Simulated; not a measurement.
# F started midway between two neighbours in orthorhombic Pca2_1 HfO2, 97 atoms, charge 0

Method: DFT, PBEsol, PAW, plane waves.

Command:

```sh
dft run in.yaml --threads 8 --pin off --max-ram 118750MiB --runs-dir r --events-out ev --progress --plain --backend cuda --devices 0, --max-vram 170GiB
```

The input less its lattice and atoms (starting moments on atoms near the defect: 1 μB in all):

```yaml
crystal:
  symmetry: { detect: false }
kpoints:
  mp_grid: { grid: [1, 1, 1], shift: [0.25, 0.25, 0.25] }
hamiltonian:
  xc: pbesol
magnetization:
  spin_polarized: true
scf:
  occupations: { method: fermi_dirac, width: 0.01 }
relax:
  f_tol: 0.03
  max_steps: 80
  escape_saddle: false
  adjacent_minimum: "off"
output:
  forces: true
  eigenvalues: true
  populations: true
```

Start:

```
Hf O F
1.0
    10.45658    0.00000    0.00000
     0.00000   10.03455    0.00000
     0.00000    0.00000   10.08314
Hf O F
32 64 1
Cartesian
  0.2079 1.3092 1.2172
  0.1873 1.3441 6.3207
  0.1918 6.3705 1.2508
  0.1909 6.3377 6.2839
  5.3846 1.3667 1.2195
  5.3981 1.3501 6.3085
  5.3831 6.3714 1.2601
  5.6697 6.8832 6.5265
  5.0383 3.6258 3.7749
  5.0532 3.6863 8.8190
  5.0756 8.6899 3.8148
  5.0357 8.6718 8.8450
  10.2857 3.6667 3.7519
  10.2773 3.6491 8.8245
  10.2967 8.7245 3.7813
  10.3064 8.6938 8.8330
  2.8041 3.6516 1.2460
  2.7576 3.6465 6.3252
  2.8089 8.6706 1.2725
  2.8032 8.6825 6.2872
  8.0284 3.6490 1.2254
  7.9814 3.7054 6.2990
  7.9785 8.6941 1.2652
  8.0011 8.7112 6.3168
  2.4083 1.3185 3.7722
  2.4683 1.3911 8.8457
  2.4081 6.3336 3.7867
  2.4649 6.3781 8.8389
  7.6612 1.3381 3.7829
  7.6464 1.3299 8.8386
  7.7034 6.4258 3.7764
  7.6641 6.3705 8.8262
  1.9222 0.3319 0.5492
  1.9126 0.3649 5.5992
  1.9000 5.3725 0.5158
  1.9324 5.3584 5.5959
  7.1649 0.3750 0.5312
  7.1769 0.3288 5.6136
  7.1443 5.3942 0.5439
  7.1376 5.3764 5.6228
  3.3163 4.6807 3.0273
  3.3039 4.6948 8.1356
  3.2759 9.6761 3.0835
  3.3246 9.6941 8.1248
  8.5444 4.6668 3.0380
  8.4904 4.6851 8.1104
  8.5305 9.7156 3.0782
  8.5200 9.6505 8.1057
  4.5219 4.6660 0.5616
  4.2973 4.1556 5.3726
  4.5368 9.6628 0.5871
  4.5283 9.6627 5.6155
  9.7428 4.6964 0.5630
  9.7497 4.6561 5.6235
  9.7807 9.6856 0.5468
  9.7689 9.6857 5.5887
  0.6816 0.3485 3.0564
  0.6954 0.3792 8.1255
  0.6811 5.3869 3.0478
  0.6772 5.3986 8.1196
  5.8810 0.3437 3.0920
  5.9303 0.3732 8.1362
  5.8933 5.3538 3.1185
  5.8924 5.3917 8.1155
  3.9745 2.2685 2.4865
  3.9912 2.2993 7.5314
  3.9719 7.3017 2.4816
  4.0103 7.3196 7.5753
  9.2093 2.3099 2.5136
  9.2300 2.3031 7.5678
  9.2620 7.3276 2.5220
  9.2191 7.3284 7.5787
  1.4036 2.6775 2.5091
  1.3728 2.7208 7.5651
  1.4149 7.7382 2.5150
  1.4110 7.7285 7.5306
  6.6312 2.7085 2.5144
  6.6198 2.7028 7.5554
  6.6197 7.7458 2.4991
  6.6300 7.7588 7.5383
  1.2322 2.7142 5.0615
  1.2261 2.7242 0.0021
  1.1881 7.7592 5.0513
  1.2301 7.7556 0.0049
  6.4418 2.7231 5.0348
  6.4377 2.6963 0.0011
  6.4428 7.6893 5.0355
  6.4261 7.6920 10.0745
  3.8399 2.3382 5.0242
  3.8209 2.3061 0.0468
  3.8407 7.3529 5.0343
  3.8597 7.3315 10.0616
  9.0596 2.2665 5.0133
  9.0728 2.3147 0.0124
  9.0624 7.3023 5.0655
  9.0743 7.3524 10.0824
  4.9713 5.5167 5.9756
```

Steps:

```tsv
step	energy less the first (eV)	largest force component (eV/Å)
start	0.000	11.601
1	-6.199	2.101
2	-7.532	1.417
3	-8.321	0.965
4	-8.859	0.864
5	-9.412	0.493
6	-9.719	0.483
7	-9.986	0.444
8	-10.244	0.550
9	-10.554	0.564
10	-10.850	0.417
11	-11.017	0.259
12	-11.141	0.297
13	-11.146	0.287
14	-11.166	0.249
15	-11.184	0.110
16	-11.187	0.051
17	-11.188	0.011
```

End:

```xyz
97
Lattice="10.4566 0.0000 0.0000 0.0000 10.0346 0.0000 0.0000 0.0000 10.0831" Properties=species:S:1:pos:R:3 pbc="T T T"
Hf    0.1978    1.3767    1.2945
Hf    0.1077    1.3355    6.3487
Hf    0.1711    6.3900    1.2821
Hf    0.1819    6.4262    6.2761
Hf    5.4214    1.3720    1.2059
Hf    5.4911    1.3084    6.3595
Hf    5.3663    6.3473    1.3141
Hf    5.4768    6.5599    6.3432
Hf    5.0525    3.6101    3.7145
Hf    5.0692    3.6994    8.7631
Hf    5.0726    8.7712    3.8077
Hf    5.0451    8.7193    8.8659
Hf   10.2871    3.7008    3.7942
Hf   10.2698    3.7136    8.8545
Hf   10.3141    8.7272    3.7606
Hf   10.2735    8.7158    8.8555
Hf    2.8043    3.7029    1.2074
Hf    2.5540    3.7969    6.4716
Hf    2.7976    8.7574    1.2997
Hf    2.8041    8.7076    6.3188
Hf    8.0167    3.7093    1.2720
Hf    8.0082    3.7419    6.3060
Hf    7.9962    8.7253    1.2994
Hf    8.0660    8.7141    6.2924
Hf    2.4613    1.4210    3.8741
Hf    2.4347    1.3379    8.8187
Hf    2.4758    6.4032    3.7411
Hf    2.4371    6.4186    8.8569
Hf    7.6796    1.3819    3.7820
Hf    7.7016    1.3775    8.8477
Hf    7.6811    6.3755    3.7893
Hf    7.6611    6.3840    8.8651
O     1.9365    0.4024    0.5647
O     1.9879    0.4308    5.6918
O     1.8859    5.3990    0.5320
O     1.9395    5.4564    5.5545
O     7.1857    0.3877    0.5540
O     7.1907    0.3892    5.5942
O     7.1502    5.4095    0.5974
O     7.1458    5.4666    5.6416
O     3.4151    4.8467    2.8852
O     3.3218    4.7153    8.1619
O     3.3046    9.7080    3.1250
O     3.2950    9.6847    8.1659
O     8.5386    4.6791    3.0894
O     8.5399    4.7010    8.1673
O     8.5598    9.7170    3.1042
O     8.5540    9.7275    8.0956
O     4.5556    4.6854    0.4809
O     3.3119    3.1609    4.7169
O     4.5323    9.7141    0.5676
O     4.6744    9.4709    5.8307
O     9.7545    4.7039    0.5704
O     9.7552    4.7191    5.6081
O     9.7716    9.7111    0.5904
O     9.7920    9.6848    5.5884
O     0.7282    0.3907    3.0904
O     0.6773    0.3646    8.1604
O     0.7027    5.4130    3.0983
O     0.7585    5.3286    8.0242
O     5.9933    0.3197    2.9749
O     5.9216    0.4002    8.2286
O     5.9357    5.3632    3.1266
O     5.9429    5.4176    8.1066
O     4.0190    2.3796    2.3791
O     3.9756    2.3937    7.3800
O     4.0476    7.4325    2.5502
O     3.9988    7.3326    7.6191
O     9.2372    2.3302    2.5475
O     9.2262    2.3611    7.5921
O     9.2426    7.3594    2.5383
O     9.2397    7.3444    7.5816
O     1.4097    2.7873    2.5571
O     1.3275    2.6939    7.6340
O     1.4038    7.7519    2.5194
O     1.3856    7.7481    7.5815
O     6.6188    2.7063    2.5223
O     6.6419    2.7212    7.5818
O     6.6334    7.7187    2.5546
O     6.6358    7.7992    7.5969
O     1.0399    2.6853    5.1307
O     1.2282    2.7393    0.0266
O     1.2622    7.8039    5.0429
O     1.2088    7.7578    0.0192
O     6.4605    2.8457    5.0886
O     6.4701    2.7631   10.0823
O     6.5365    7.8060    5.0417
O     6.4179    7.7360    0.0428
O     4.4083    1.4781    4.6573
O     3.8609    2.3330    9.9713
O     3.8816    7.2827    5.0563
O     3.8134    7.3592    0.0538
O     9.0044    2.3454    5.0742
O     9.0789    2.3414    0.0346
O     9.1087    7.3487    5.0441
O     9.0455    7.3707    0.0290
F     4.6183    4.7708    5.7636
```

The calculation finished and met its thresholds.

Time: 28 s of wall time on one NVIDIA GB200 with 8 processor threads, on a host shared with other runs; peak host memory 2.3 GiB.

Problem. How much energy did the relaxation gain, and which atom moved most?

Solution. 11.19 eV in 17 steps, from a start with small random displacements (neighbours that lie too close to an added atom are first pushed off); atom 50 (O) moved 1.55 Å, the median atom 0.07 Å (drift of the whole cell removed).

The moment started at 1 μB and ended at 1.0 μB; no other spin state is shown. The one k point has no symmetry partners, which can distort the end along one axis.
